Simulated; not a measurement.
Base run

Input (lattice in Å, positions in fractions of it; a bare `kind: paw` takes the build's default datasets)
```yaml
crystal:
  lattice:
    - [0.0, 2.31, 2.31]
    - [2.31, 0.0, 2.31]
    - [2.31, 2.31, 0.0]
  atoms:
    - { symbol: Zn, position: [0.0074980554, 0.0074980554, 0.0074980554] }
    - { symbol: O, position: [0.25, 0.25, 0.25] }
kpoints:
  mp_grid: { grid: [4, 4, 4] }
hamiltonian:
  xc: hse06
  pseudopotentials: { kind: paw }
scf:
  occupations: { method: fermi_dirac, width: 0.05 }
output:
  forces: true
  stress: true
  eigenvalues: true
```

Theory: HSE06, plane waves, PAW datasets (generated soft set 1).

The cutoff used is 420 eV.

The stress includes the program's correction for the finite plane-wave basis.

It gives a pressure of -4.04 GPa and an rms force of 0.450 eV/Å, with a gap of 2.32 eV on the mesh.

What changes with an exchange cutoff ratio of 1?

The pressure goes up by 0.02 GPa, the forces move by 0.5 meV/Å (rms), and the free energy changes by +18.75 meV/atom.

What changes with an exchange cutoff ratio of 2?

The pressure stays the same within 0.01 GPa, the forces move by 0.0 meV/Å (rms), and the free energy changes by +0.15 meV/atom.

What changes with the regularized exchange singularity in place of the Wigner–Seitz cut?

The pressure goes down by 0.01 GPa, the forces move by 0.0 meV/Å (rms), the gap is unchanged to within 0.01 eV, and the free energy changes by -0.26 meV/atom.

The k-mesh is coarse, so these values belong to this mesh and can lie far from the converged ones. This cubic structure is a model: it isn't the usual form of the substance at ambient conditions, and such phases are metastable or hypothetical. A gap read on the mesh is an upper bound of this method's gap, since the mesh can miss a band edge.
